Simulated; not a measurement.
Computed with DFT PBE, scalar-relativistic, plane waves, PAW. Several structures of Ti4C3 from a search were relaxed, and the powder pattern of one of them was computed from 10° to 70° in 2θ (λ = 1.5406 Å).

Cu Kα1 powder pattern (kinematic, no thermal factors).
2θ (°) (relative intensity): 17.85 (8), 18.97 (2), 19.16 (6), 33.51 (23), 34.03 (8), 36.15 (53), 38.12 (100), 38.31 (89), 38.49 (47), 38.88 (51), 49.96 (33), 50.18 (6), 50.27 (17), 50.80 (13), 53.56 (2), 59.56 (20), 60.57 (37), 66.19 (11), 66.31 (11), 66.58 (20), 67.09 (6)

Question: Which structure gives it?
1.

Space group I4/mmm (No. 139). a = 4.311 Å, b = 4.311 Å, c = 8.697 Å, α = 90.00°, β = 90.00°, γ = 90.00°
| atom | site | symmetry | x | y | z |
| --- | --- | --- | --- | --- | --- |
| Ti | 4c | mmm. | 0.5000 | 0.0000 | 0.0000 |
| Ti | 4e | 4mm | 0.5000 | 0.5000 | 0.2631 |
| C | 4d | -4m2 | 0.5000 | 0.0000 | 0.2500 |
| C | 2a | 4/mmm | 0.0000 | 0.0000 | 0.0000 |

2.

Space group R-3m:H (No. 166). a = 3.095 Å, b = 3.095 Å, c = 29.335 Å, α = 90.00°, β = 90.00°, γ = 120.00°
```tsv
atom	site	symmetry	x	y	z
Ti	6c	3m	0.3333	0.6667	0.7889
Ti	6c	3m	0.6667	0.3333	0.9594
C	6c	3m	0.0000	0.0000	0.7532
C	3a	-3m	0.0000	0.0000	0.0000
```

3.

Space group Pm-3m (No. 221). a = 4.310 Å, b = 4.310 Å, c = 4.310 Å, α = 90.00°, β = 90.00°, γ = 90.00°
```csv
atom,site,symmetry,x,y,z
Ti,1b,m-3m,0.5000,0.5000,0.5000
Ti,3d,4/mm.m,0.0000,0.5000,0.0000
C,3c,4/mm.m,0.5000,0.0000,0.5000
```

4.

Space group C2/m (No. 12). a = 11.187 Å, b = 3.102 Å, c = 5.265 Å, α = 90.00°, β = 117.42°, γ = 90.00°
| atom | site | symmetry | x | y | z |
| --- | --- | --- | --- | --- | --- |
| Ti | 4i | m | 0.1316 | 0.0000 | 0.4597 |
| Ti | 4i | m | 0.3714 | 0.0000 | 0.0253 |
| C | 4i | m | 0.2621 | 0.0000 | 0.2663 |
| C | 2a | 2/m | 0.0000 | 0.0000 | 0.0000 |

Answer: 4. Its strongest line, at 2θ = 38.12°, has d = λ/(2 sin θ) = 2.359 Å and is the (1 1 1) reflection of the conventional C2/m cell with a = 11.187 Å, b = 3.102 Å, c = 5.265 Å, β = 117.4°. The others have their strongest lines at 35.9° (I4/mmm); 36.1° (Pm-3m); 41.7° (R-3m). In energy it lies 38 meV/atom above the lowest of those shown.

These are computed cells and needn't be stable.

Run times: 4 of the runs behind this (PBE cell relaxation; inputs of 7 atoms) took 8.5 to 99 s of wall time each, on one thread of AMD EPYC 9R45 (Zen 5). Launch command: `dft run input.yaml --threads 1 --pin off --max-ram 2560MiB --backend cpu --events-out ev --progress --plain --runs-dir out`. The hosts were shared with other jobs. The program was a development build.
